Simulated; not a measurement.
## Structure search for In3S2

The calculation used DFT PBE, scalar-relativistic, plane waves, PAW. Settings: cutoff 420 eV, Γ-centred meshes spaced at most about 0.3 Å⁻¹, and about 0.25 Å⁻¹ or finer for metals (2π included), Gaussian smearing. No spin polarisation.

The zero of energy is the elements' standard structures at the same level; no fitted shifts are applied.

Temperature and zero-point effects are left out. Larger cells and other orderings weren't all tried, so the list isn't exhaustive. In P4/mmm at 27.9 Å³/atom, P4/mmm at 38.7 Å³/atom, R-3m an odd number of electrons in the primitive cell allows no gap without spin; a larger cell or a magnetic state could open one. The reference form of S is held partly by dispersion forces, which this level lacks.

Invented guesses were relaxed alike, and ends that match in structure were merged. ΔE counts from the first row. Coordination counts S atoms around In (those within 1.25 times the shortest such distance or 1.15 times the sum of covalent radii; a plus sign parts nearer from farther groups; the shortest distance is added where it is long for a bond; a slash parts the counts of unlike sites). The ends were matched against large subsets of the Crystallography Open Database and the Materials Project, so a missing match doesn't prove that a structure is unreported.

```csv
#,reached from,type and space group,atoms,Å³/atom,coordination,ΔE (meV/atom),gap on mesh (eV),in databases
1,random cell,P4/mmm (No. 123),5,27.9,In 2/8 from 3.3 Å/8 from 3.9 Å,0,0.00,no match
2,random cell,P4/mmm (No. 123),5,38.7,In 2/8 from 4.0 Å,119,0.00,no match
3,Br2Cl3 type (R-3m),R-3m (No. 166),5,31.8,In 2,137,0.00,no match
4,random cell,P6/mmm (No. 191),10,27.6,In 1/1+1,148,0.00,no match
```

The lowest: Space group P4/mmm (No. 123), tetragonal, a = 4.255 Å, c = 7.698 Å. Around In on its first site lie 8 S at 3.32 Å; In on its second site has 4 In at 3.01 Å; In on its third site has 2 S at 2.44 Å and 4 In at 3.01 Å; around S lie 1 In at 2.44 Å, 1 S at 2.82 Å and 4 In at 3.32 Å. Its energy over the elements is +0.05 eV/atom. It can't be a ground state, since the elements alone are lower. An observed structure of this formula, if there is one, may be missing.

```cif
data_structure
_symmetry_space_group_name_H-M 'P4/mmm'
_symmetry_Int_Tables_number 123
_cell_length_a 4.2547
_cell_length_b 4.2547
_cell_length_c 7.6981
_cell_angle_alpha 90.000
_cell_angle_beta 90.000
_cell_angle_gamma 90.000
_cell_volume 139.35
loop_
_atom_site_label
_atom_site_type_symbol
_atom_site_symmetry_multiplicity
_atom_site_Wyckoff_symbol
_atom_site_fract_x
_atom_site_fract_y
_atom_site_fract_z
_atom_site_occupancy
In1 In 1 a 0.00000 0.00000 0.00000 1
In2 In 1 b 0.00000 0.00000 0.50000 1
In3 In 1 d 0.50000 0.50000 0.50000 1
S1 S 2 h 0.50000 0.50000 0.18305 1
```

The second: Space group P4/mmm (No. 123), tetragonal, a = 6.254 Å, c = 4.942 Å. In on a site of symmetry mmm has 2 S at 2.47 Å and 2 In at 3.13 Å; In on a site of symmetry 4/mmm has 4 In at 3.13 Å; S has 2 In at 2.47 Å. Counting S atoms around In, the first has In 2/8 from 3.3 Å/8 from 3.9 Å and the second has In 2/8 from 4.0 Å. Cells relaxed within their symmetry can be saddle points. Some candidate types were left out of the draw beforehand, so a known form may be missing.
